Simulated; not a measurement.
Sb2Os: from a trial structure to a relaxed crystal

Method: DFT PBE, scalar-relativistic, plane waves, PAW. Cutoff 420 eV, Γ-centred k mesh, Gaussian smearing, no spin polarisation in the final step.

The start puts Sb2Os on the cuprite structure type (Pn-3m, No. 224), with Os in place of O, Sb in place of Cu, at a guessed volume.

```
Sb Os
1.0
     5.13698    0.00000    0.00000
     0.00000    5.13698    0.00000
     0.00000    0.00000    5.13698
Sb Os
4 2
Direct
  0.25000 0.25000 0.25000
  0.25000 0.75000 0.75000
  0.75000 0.75000 0.25000
  0.75000 0.25000 0.75000
  0.00000 0.00000 0.00000
  0.50000 0.50000 0.50000
```

Cell and atoms relax at zero pressure; the relaxation can't lower the symmetry of the start. After a coarse first stage the cell is made exact in the group found at 0.06 Å.

Formation energies are uncorrected and refer to the elements' standard structures at the same level.

Q: What does it relax into?

A: It keeps Pn-3m (No. 224). The result has the cuprite structure. Conventional cell: a = 5.723 Å. Sb is coordinated by 2 Os at 2.48 Å; around Os lie 4 Sb at 2.48 Å.

Space group Pn-3m:1 (No. 224). a = 5.723 Å, b = 5.723 Å, c = 5.723 Å, α = 90.00°, β = 90.00°, γ = 90.00°
```
atom site symmetry x y z
  Sb    4b      .-3m  0.2500  0.2500  0.2500
  Os    2a      -43m  0.0000  0.0000  0.0000
```

Q: What are its volume, energy, density and gap?

A: The volume per atom is 31.25 Å³, the density is 7.68 g/cm³ and the energy over the elements is 0.80 eV/atom. The gap on the 8×8×8 mesh is 0 eV (a metal).

The final run used a 8×8×8 mesh on its 6-atom cell and 0.10 eV smearing. For metals, differences of a few meV/atom aren't resolved. Spin–orbit coupling is left out. A structure relaxed within its symmetry needn't be a true minimum.

Cost: 3 runs of about 2.5 core-minutes in all, on Arm Neoverse V1 (shared hosts).